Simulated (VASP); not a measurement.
The system is ZnGeAs2.

```
Zn As Ge
1.0
     3.86774    0.00000    0.00000
     0.00000    3.86774    0.00000
     0.00000    0.00000    5.46982
Zn As Ge
1 2 1
Direct
  0.00000 0.00000 0.00000
  0.00000 0.50000 0.25000
  0.50000 0.00000 0.75000
  0.50000 0.50000 0.50000
```

The cell was built by a generator and needn't be a form met in nature.

```yaml
Program: VASP 6.6.1
Task: relaxation of cell and atoms
Functional: PBE
Potentials_or_basis: VASP PAW PBE potentials, release 64 (Zn, As, Ge_d)
Cutoff: 600 eV
k_mesh: 6 × 6 × 4
Occupations: fermi-dirac, width 0.02 eV
Spin: no spin polarisation
```

At the start: pressure 11.9 GPa; volume 20.46 Å³/atom.

Task: Where does the relaxation end?

Result: Over 15 steps the energy falls by 108.7 meV/atom and the volume is 23.55 Å³/atom (+15.1 %); space group P-4m2 (No. 115, to 0.05 Å).

Step by step:
```tsv
step	energy change (eV)	largest force (eV/Å)	pressure (GPa)	volume (Å³)
1	0.0000	0.7767	11.92	81.83
2	-0.3504	0.0097	-3.62	101.20
3	-0.4316	0.1851	-0.07	94.44
4	-0.4315	0.1763	-0.25	94.70
5	-0.4339	0.0778	-0.17	94.55
6	-0.4345	0.0023	-0.12	94.43
7	-0.4345	0.0019	-0.10	94.42
8	-0.4347	0.0049	0.04	94.19
9	-0.4347	0.0050	0.04	94.19
10	-0.4347	0.0053	0.02	94.23
11	-0.4347	0.0057	-0.01	94.28
12	-0.4347	0.0057	-0.02	94.27
13	-0.4347	0.0055	0.00	94.25
14	-0.4347	0.0056	-0.03	94.27
15	-0.4347	0.0024	0.00	94.22
```

Final structure:
```xyz
4
Lattice="4.0518 0.0000 0.0000 0.0000 4.0518 0.0000 0.0000 0.0000 5.7391" Properties=species:S:1:pos:R:3 pbc="T T T"
Zn    0.0000    0.0000    0.0000
As    0.0000    2.0259    1.3909
As    2.0259    0.0000    4.3482
Ge    2.0259    2.0259    2.8695
```

Caveat: the volume moved by over 15 % at a fixed basis, so the end points are rough.

The PBE cell relaxation behind this (4 atoms in its input) took 5.2 min of wall time on one MPI rank of Intel Xeon Platinum 8488C (Sapphire Rapids). Command: `mpirun -np 1 vasp_std > vasp.out`. The host was shared, so the time is rough.
